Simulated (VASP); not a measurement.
# CeO₂: kinetic-energy density

CeO₂, Fm-3m (no. 225), 3 atoms in the cell. PBE; PAW potentials Ce, O (PBE set).

## Input

INCAR:
```
  PREC = Accurate
  ENCUT = 520
  EDIFF = 1E-7
  ISMEAR = 0
  SIGMA = 0.02
  LREAL = F
  LASPH = T
  ALGO = Normal
  NELM = 100
  ISIF = 2
  LWAVE = F
  LCHARG = T
  ISPIN = 2
  MAGMOM = 1 0 0
  LORBIT = 11
  LMAXMIX = 6
  LTAU = T
```

KPOINTS:
```
k-points
0
Gamma
  7 7 7
```

POSCAR:
```
CeO2
1.0
    0.0000000000      2.7036500000      2.7036500000
    2.7036500000      0.0000000000      2.7036500000
    2.7036500000      2.7036500000      0.0000000000
Ce O
1 2
Direct
    0.0000000000      0.0000000000      0.0000000000
    0.7500000000      0.7500000000      0.7500000000
    0.2500000000      0.2500000000      0.2500000000
```

Commands:
```
cat potpaw_PBE.64/Ce/POTCAR potpaw_PBE.64/O/POTCAR > POTCAR
mpirun -np 1 vasp_std > vasp.out
```

## Result

- Kinetic energy of the pseudo orbitals (eV): 362.46

VASP 6.6.1 took 42 s on 1 core (Intel Xeon Platinum 8488C (Sapphire Rapids)), a shared host.
